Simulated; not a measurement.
The calculation used an electronic-structure code, DFT PBE, scalar-relativistic, plane waves, PAW. Settings: cutoff 420 eV, Γ-centred meshes spaced at most about 0.3 Å⁻¹ (2π included), Gaussian smearing. No spin polarisation.

All energies are static (0 K, no zero-point motion).

Compare these two cells of Hf₃ZrSe₈, each relaxed at this level.

A.

```
Zr Hf Se
1.0
     7.55867    0.00000    0.00000
    -3.77934    6.54600    0.00000
     0.00000    0.00000    7.00001
Zr Hf Se
1 3 8
Direct
  0.00000 0.00000 0.00000
  0.50000 0.50000 0.00000
  0.50000 0.00000 0.00000
  0.00000 0.50000 0.00000
  0.66453 0.83227 0.22549
  0.66667 0.33333 0.22491
  0.16773 0.83227 0.22549
  0.16773 0.33547 0.22549
  0.83227 0.66453 0.77451
  0.83227 0.16773 0.77451
  0.33333 0.66667 0.77509
  0.33547 0.16773 0.77451
```

B.

```
Zr Hf Se
1.0
     6.54536    0.00000    0.00000
     0.00000    7.55856    0.00000
    -0.01186    0.00000    7.00738
Zr Hf Se
1 3 8
Direct
  0.00000 0.00000 0.00000
  0.50000 0.74985 0.00000
  0.00000 0.50000 0.00000
  0.50000 0.25015 0.00000
  0.83185 0.74839 0.77470
  0.33260 0.50000 0.77530
  0.83185 0.25161 0.77470
  0.33537 0.00000 0.77467
  0.16815 0.74839 0.22530
  0.66740 0.50000 0.22470
  0.16815 0.25161 0.22530
  0.66463 0.00000 0.22533
```

Question: Which arrangement of the elements on these sites is preferred, and by what margin?

Answer: They are level within the accuracy (under 1 meV/atom apart). The two share one framework of sites and differ in which element sits where. A has Zr and Hf ordered on cadmium iodide sites, space group P-3m1 (No. 164), 28.9 Å³/atom and a gap of 0.49 eV on its mesh; B has Zr and Hf ordered on cadmium iodide sites, space group P2/m (No. 10), 28.9 Å³/atom and a gap of 0.50 eV. Counting Se atoms around Hf and Zr (those within 1.25 times the shortest such distance or 1.15 times the sum of covalent radii, 1.27 where that leaves under three), A and B both have Hf 6, Zr 6. Both come from invented guesses. Shaken at random and relaxed again, B came back.

No dispersion correction is applied, so the spacing and binding between layers, chains or molecules are poorly described (P-3m1, P2/m), and this can change margins and order among such cells. These runs have no spin–orbit coupling, which can matter for Hf. Kohn–Sham gaps at this level usually fall short of measured ones. Cells without such a test can be saddle points.
